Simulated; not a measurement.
Input

```yaml
crystal:
  lattice:
    - [2.7012382416, 0.0, 0.0]
    - [-1.3506191208, 2.3393409389, 0.0]
    - [0.0, 0.0, 4.8428366134]
  atoms:
    - { symbol: V, position: [0.3333333333, 0.6666666667, 0.25] }
    - { symbol: V, position: [0.6666666667, 0.3333333333, 0.75] }
hamiltonian:
  xc: r2scan
  pseudopotentials:
    kind: paw
    paw:
      V: "pseudopotentials/V.paw"
basis:
  ecutwfc: 500
  fft_grid_basis: typed
kpoints:
  mp_grid: { grid: [16, 16, 8], shift: [0, 0, 0] }
magnetization:
  spin_polarized: false
scf:
  occupations: { method: fermi_dirac, width: 0.1 }
  lower_state_search: "off"
output:
  stress: true
```

and its output:

```
Engine: dft, x86_64-unknown-linux-gnu
Pseudopotentials: kind: paw
Pseudopotential: V, paw, valence charge 13, recommended cutoff 500 eV (meta_gga) 
Functional definition: r2SCAN
  parameter k0 = 0.174
  parameter k1 = 0.065
  parameter a1 = 4.9479
  exchange = r2scan_x(k0 = k0, k1 = k1, a1 = a1)
  correlation = r2scan_c
Crystal: 2 atoms, lattice volume = 30.602 Å³
Basis set: ecut = 500 eV, 761 PW (Γ), exchange–correlation on 80×80×144 points (64 copies of the dense FFT grid, shifted against one another)
Bands: 17, of which v1, the nominal top of the filled ones, is band 13 counted from 1 (12 counted from 0)
Symmetry: 24 space group operations
Space group: P63/mmc (ITA 194), of the structure as read, at distance tolerance 3.1e-5 Å
k-points: 150 of 2048
Non-local potential: V, projectors of the file, l = 0: 3, l = 1: 2, l = 2: 3, l = 3: 1
PAW form: soft (Blöchl's): semilocal exchange-correlation on the pseudo side does not see the compensation charge
PAW frozen core: V, regenerated for the run's functional (the file was generated under x = pbe(κ = 0.804, μ = 0.2195149727645171), c = pbe(β = 0.06672455060314922))
PAW one-centre angular grid: V, 590 points (default); XC on 160 Gauss nodes
Initial density: superposition of atomic densities (neutral atoms: chi_scale 0, normalization atom), corrected by the library's trained network
Initial wavefunctions: pseudopotential atomic-orbital guess
Functional: x = r2scan, c = r2scan; τ floored in thin density (d = 2e-4 eV/Å³)
SCF iter   1: F=-5833.420038 eV  HF=-5833.424852 eV  |F-HF|=4.81e-3  |Δ(HF+E_count)|=         —  Δρ=1.67e-2  dr2=5.60e-2  dr2_τ=2.64e-2  ethr=1.77e-3  ⟨swp⟩=3.8  Hψ=10023  notcnv=0
SCF iter   2: F=-5833.459752 eV  HF=-5833.457337 eV  |F-HF|=2.42e-3  |Δ(HF+E_count)|=   3.25e-2  Δρ=5.34e-3  dr2=2.30e-3  dr2_τ=5.16e-4  ethr=2.16e-4  ⟨swp⟩=2.3  Hψ=6320  notcnv=0
SCF iter   3: F=-5833.460394 eV  HF=-5833.459522 eV  |F-HF|=8.72e-4  |Δ(HF+E_count)|=   2.19e-3  Δρ=2.94e-3  dr2=6.01e-4  dr2_τ=1.17e-4  ethr=8.84e-6  ⟨swp⟩=2.2  Hψ=3922  notcnv=0
SCF iter   4: F=-5833.460591 eV  HF=-5833.460571 eV  |F-HF|=1.92e-5  |Δ(HF+E_count)|=   1.05e-3  Δρ=5.56e-4  dr2=2.54e-5  dr2_τ=2.61e-6  ethr=2.31e-6  ⟨swp⟩=3.0  Hψ=5502  notcnv=0
SCF iter   5: F=-5833.460599 eV  HF=-5833.460599 eV  |F-HF|=4.65e-8  |Δ(HF+E_count)|=   2.81e-5  Δρ=8.03e-5  dr2=7.93e-7  dr2_τ=8.51e-8  ethr=9.76e-8  ⟨swp⟩=3.0  Hψ=4875  notcnv=0
SCF iter   6: F=-5833.460600 eV  HF=-5833.460600 eV  |F-HF|=8.54e-9  |Δ(HF+E_count)|=   2.60e-7  Δρ=2.03e-5  dr2=7.43e-8  dr2_τ=5.32e-9  ethr=3.85e-10  ⟨swp⟩=4.0  Hψ=8004  notcnv=0
SCF 1 converged in 6 iterations: F = -5833.460600 eV  dr2 = 7.43e-8
SCF converged after 6 iterations
Free energy (F): -5833.460600 eV
Harris-Foulkes:  -5833.460600 eV  (|F-HF|=8.54e-9)
Internal energy: -5833.331645 eV  (E = F + TS)
E sigma→0 (E₀):  -5833.396123 eV
Entropy (-TS):   -0.128954 eV (-64.477 meV/atom)
Fermi energy:    14.511280 eV
--- Per-component energies (eV) ---
  E_band       = -379.769756
  E_kinetic    = 666.409424
  E_local      = -1969.293976  (includes V_loc(G=0)·N_el)
  E_nonlocal   = -91.613680
  E_hartree    = 881.299421
  E_xc         = -250.989504
  E_vxc        = -365.386310  (∫ρ·V_xc dr)
  E_paw        = -2241.267659  (= ΣΔE_a)
  E_vpaw       = -407.046376  (= ΣTr[D̂ρ^β])
  E_aug_tail   = 0.000343  (compensation charges beyond the density's cutoff)
  E_vtau       = 24.550485  (kinetic-family band-sum trace: ∫τ·v_τ [+ j·A + Jᵃ·Aᵃ] dr)
  E_ewald      = -2827.344452
  E_core_change = -0.531562  (= ΣΔE_core)
  E_smearing   = -0.128954  (= −TS)
  E_closure    = 0.000000  (closes the sum)
  Σ components = -5833.460600   (vs F -5833.460600, Δ=0.00e0)
--- Stress (GPa, compression-positive) ---
      -16.669363      -0.000000       0.000000
        0.000000     -16.669363       0.000000
        0.000000       0.000000     -16.226179
  P = ⅓ Tr σ = -16.5216 GPa (-165.216 kbar)
```

Command:

```sh
dft run input.yaml --threads 1 --pin off --max-ram 3584MiB --backend cpu --events-out ev --progress --plain --runs-dir out
```

On 1 thread of Intel(R) Xeon(R) Platinum 8259CL CPU @ 2.50GHz (Skylake/Cascade Lake) (shared host) this took about 16 s of wall time and 14 s of CPU time.
